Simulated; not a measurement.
**CrPb2O5: Quadrupolar parameters**

The cell is a structure deposited in the COD, ions relaxed with PBE at fixed cell.

Space group C2/m (No. 12); a = 14.0010, b = 5.6750, c = 7.1370 Å, β = 115.22°.

```
site  Wyckoff  site symmetry       x       y       z
  Cr       4i              m  0.1701  0.0000  0.1612
 Pb3       4i              m  0.4814  0.0000  0.2314
 Pb5       4i              m  0.8555  0.0000  0.3854
  O7       4i              m  0.0919  0.0000  0.9089
  O9       4i              m  0.2949  0.0000  0.1965
 O11       8j              1  0.6488  0.7356  0.2744
 O15       4h              2  0.5000  0.2474  0.5000
```

One atom of each set is listed; the run and its k-mesh use a cell of 16 atoms with edges of 7.55, 7.55, 7.14 Å.

Level of theory: DFT, r2SCAN, plane waves and PAW, scalar-relativistic, 500 eV cutoff, Γ-centred 4×4×3 k-points, Fermi–Dirac smearing 0.02 eV.

V_zz is the principal component of the electric field gradient with the largest magnitude, η = (V_xx − V_yy)/V_zz and C_Q = eQV_zz/h. ν_Q = 3|C_Q|/[2I(2I − 1)].

53Cr: I = 3/2, Q = -150.0 mb; O-17: I = 5/2, Q = -25.58 mb. Quadrupole moments are those of Pyykkö's year-2017 table.

(1) Which values are expected at the nuclei?

Results:

(1) 

| site | atoms | first shell | C_Q (MHz) | η | ν_Q (MHz) |
| --- | --- | --- | --- | --- | --- |
| Cr | 2 | 4 O at 1.65–1.66 Å | 3.92 | 0.25 | 1.96 |
| O7 | 2 | 1 Cr at 1.66 Å; also 3 Pb at 2.50–3.04 Å | -1.95 | 0.04 | 0.292 |
| O9 | 2 | 1 Cr at 1.66 Å; also 3 Pb at 2.51–3.10 Å | -2.52 | 0.19 | 0.378 |
| O11 | 4 | 1 Cr at 1.65 Å; also 3 Pb at 2.69–3.05 Å | -1.90 | 0.27 | 0.285 |
| O15 | 2 | 4 Pb at 2.30–2.33 Å | -0.606 | 0.99 | 0.091 |

At O7, O9 and O11 V_zz points along its bond to Cr (within 12°) in each case.

Pb has no stable isotope with a ground-state quadrupole moment in the table, so these sites are left out.

The largest force is 0.6 eV/Å, so the atoms aren't at the calculated equilibrium and relaxing them would move these values. Without spin–orbit coupling the gradients at and beside Pb can be off by some per cent, at some sites by more. Where η is near 1 the sign of V_zz means little.

The run behind this (16 atoms in its input) took 86 s of wall time on one thread of Arm Neoverse V1, with a peak memory of 1.5 GiB. Command: `dft run input.yaml --threads 1 --pin off --max-ram 3072MiB --backend cpu --events-out ev --progress --plain --runs-dir out`. The host was shared with other jobs. The program was a development build.
